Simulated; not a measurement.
Cu Kα1 powder pattern (kinematic, no thermal factors).
2θ (°) (relative intensity): 16.19 (24), 20.49 (44), 26.22 (49), 32.72 (30), 35.88 (90), 38.91 (18), 39.59 (18), 41.67 (7), 44.98 (13), 49.34 (100), 49.98 (2), 53.96 (8), 54.56 (7), 56.13 (7), 58.83 (12), 63.04 (5), 64.48 (24), 66.51 (9), 66.98 (4), 67.04 (4), 68.56 (6), 72.41 (3), 74.21 (17), 76.05 (10), 78.38 (3), 78.44 (6), 79.76 (3), 79.88 (17), 82.06 (5), 83.54 (2), 85.27 (19), 85.76 (2), 88.90 (4)

The pattern is computed from a structure relaxed with DFT PBE, scalar-relativistic, plane waves, PAW. Collinear spin, ending at -2.9 μB a primitive cell. Its elements are N, Ti, W.

Q: Give the structure.

A: Ti$_{5}$WN$_{6}$.
Space group P-62m (No. 189). a = 5.002 Å, b = 5.002 Å, c = 5.470 Å, α = 90.00°, β = 90.00°, γ = 120.00°
```
atom  site  symmetry       x       y       z
  Ti    2c      -6.. 0.6667  0.3333  0.0000
  Ti    1a      -62m  0.0000  0.0000  0.0000
  Ti    2d      -6.. 0.6667  0.3333  0.5000
   W    1b      -62m  0.0000  0.0000  0.5000
   N    6i       ..m  0.6701  0.0000  0.7492
```

A pattern alone doesn't exclude other cells with like lines; this is the one computed.

The cell was found from a structure generator's guess, not taken from experiment.

Time and hardware: of two of the runs behind this (inputs of 12 atoms), the shorter took 3.7 min of wall time and the longer 5.9 min, on 4 threads of Intel Xeon at 2.5 GHz (Skylake/Cascade Lake). Of these: PBE cell relaxation, 5.9 min. The hosts were shared, so the times are rough. The program was a development build.
